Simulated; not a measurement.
**LuPO4 in the zircon structure**

Method: PBE, scalar-relativistic; no spin polarisation; PAW, 420 eV, Γ-centred 6×6×6 mesh, 0.05 eV Gaussian smearing; PAW files: the program's generated set soft_2.

```xyz
12
Lattice="-3.4411 3.4411 2.9986 3.4411 -3.4411 2.9986 3.4411 3.4411 -2.9986" Properties=species:S:1:pos:R:3 pbc="T T T"
P     0.0000    0.0000    2.9986
P     3.4411    0.0000    1.4993
Lu    0.0000    3.4411    1.4993
Lu    0.0000    0.0000    0.0000
O     3.4411    2.2310   -0.9777
O     3.4411    1.2101    2.4770
O     3.4411   -1.2101    2.4770
O     0.0000    1.2101    2.0209
O     1.2101    0.0000    3.9763
O     4.6513    0.0000    0.5216
O     2.2310    0.0000    0.5216
O     2.2310    3.4411    0.9777
```

The start was a prototype's sites filled with these elements; the Crystallography Open Database holds the compound in this structure.

The cell is relaxed to zero pressure at this level.

Path: Γ–X–M–Γ–Z | Z0–M | X–P–N–Γ, with Γ = (0.000, 0.000, 0.000), X = (0.000, 0.000, 0.500), M = (-0.500, 0.500, 0.500), Z = (0.440, 0.440, -0.440), Z0 = (-0.440, 0.560, 0.440), P = (0.250, 0.250, 0.250), N = (0.000, 0.500, 0.000) in reciprocal vectors of the calculation's cell.

**Question.** Is it a metal or an insulator, and if it has a gap, where are the band edges on this path?

**Answer.** An insulator with a gap of 5.83 eV on the path, the valence band topping at Γ and the conduction band bottoming at Γ; the smallest direct gap is 5.83 eV.

Levels between -3 and 5 eV from the Fermi level at the path's named points:
| point | below E_F (eV) | above E_F (eV) |
| --- | --- | --- |
| Γ | -2.91 | 2.91 3.85 4.68 4.74 4.74 4.90 |
| X |  | 3.56 3.56 4.65 4.65 4.73 4.73 |
| M |  | 4.41 4.41 4.55 4.55 |
| Z and Z0 |  | 4.36 4.39 4.43 4.53 |
| P |  | 3.66 3.66 4.79 4.79 |
| N |  | 3.90 4.08 4.50 4.50 |

Within 0.6 eV of the edges the projected states are 93 % O 2p at the top of the valence band and 36 % Lu 5d at the bottom of the conduction band. The conduction edge mixes several shells, so no single label fits the gap.

Run time: 31 s on 4 threads of Arm Neoverse V2 (shared host), peak memory 0.96 GiB.

Semilocal functionals underestimate band gaps, commonly by a third or more. These numbers lack spin–orbit coupling.
